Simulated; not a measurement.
Relaxed sheet of LaSb:

```
La Sb
1.0
     4.45130    0.00000    0.00000
     0.00000    4.45130    0.00000
     0.00000    0.00000   28.00000
La Sb
1 1
Direct
  0.00000 0.00000 0.49995
  0.50000 0.50000 0.50005
```

All numbers below come from an electronic-structure code, DFT PBE+D3(BJ), scalar-relativistic, plane waves, PAW. Settings: cutoff 420 eV, Γ-centred mesh 10×10×1 on the computed 2-atom cell, Gaussian smearing of 0.10 eV; no spin polarisation. No periodic images along c.

Atoms relax at each strain; gaps are the least on the k mesh and, where one was run, the band path; stress is positive in compression; a small gap beside an unstrained semimetal counts as not resolved, since a crossing can lie between the k points. Unstrained, the gap is none (metal or semimetal) and the thickness 0.003 Å.

Task: How does it respond to biaxial strain?

Result: 
```json
{"strain (%)": "-4", "ΔE (meV/cell)": "163.8", "σxx (N/m)": "3.03", "σyy (N/m)": "3.03", "gap": "none (metal or semimetal)", "thickness (Å)": "0.388"}
{"strain (%)": "-2", "ΔE (meV/cell)": "41.7", "σxx (N/m)": "1.77", "σyy (N/m)": "1.77", "gap": "none (metal or semimetal)", "thickness (Å)": "0.003"}
{"strain (%)": "+2", "ΔE (meV/cell)": "34.8", "σxx (N/m)": "-1.35", "σyy (N/m)": "-1.35", "gap": "not resolved", "thickness (Å)": "0.003"}
{"strain (%)": "+4", "ΔE (meV/cell)": "132.0", "σxx (N/m)": "-2.43", "σyy (N/m)": "-2.43", "gap": "not resolved", "thickness (Å)": "0.003"}
{"strain (%)": "+7", "ΔE (meV/cell)": "371.9", "σxx (N/m)": "-3.62", "σyy (N/m)": "-3.62", "gap": "not resolved", "thickness (Å)": "0.003"}
```

Spin-orbit coupling is left out, which matters for the bands of heavy elements. Empty f levels come out too low without a Hubbard U and can form the conduction band's edge or flat bands above it. The sheet is a generated trial structure of the square type, which may not exist. A slab's gap narrower than the smearing isn't settled. Gaps are read on the k points sampled, so a band crossing between them can be missed.

The stresses at ±2 % give slopes of 78 (xx) and 78 N/m (yy), which are C11 + C12 and C22 + C12 of the sheet. The energy agrees: (ΔE₊ + ΔE₋)/(ε²·A) with A = 19.81 Å² is 155 N/m, against their sum of 156 N/m. Compression by 2 % costs more than stretching (42 against 35 meV), the usual anharmonicity of bonds.

Wall time of the runs with 2 atoms in the input, where recorded: PBE+D3(BJ) relaxation (5 runs), 16 to 64 s each; PBE+D3(BJ) cell relaxation, 18 s. They ran on 2 threads of AMD EPYC 9R14 (Zen 4). Launch command: `dft run input.yaml --threads 2 --pin off --max-ram 5632MiB --backend cpu --events-out ev --progress --plain --runs-dir out`. The times give a sense of scale, and aren't a controlled comparison. The hosts were shared, so the times are rough. The program was a development build.
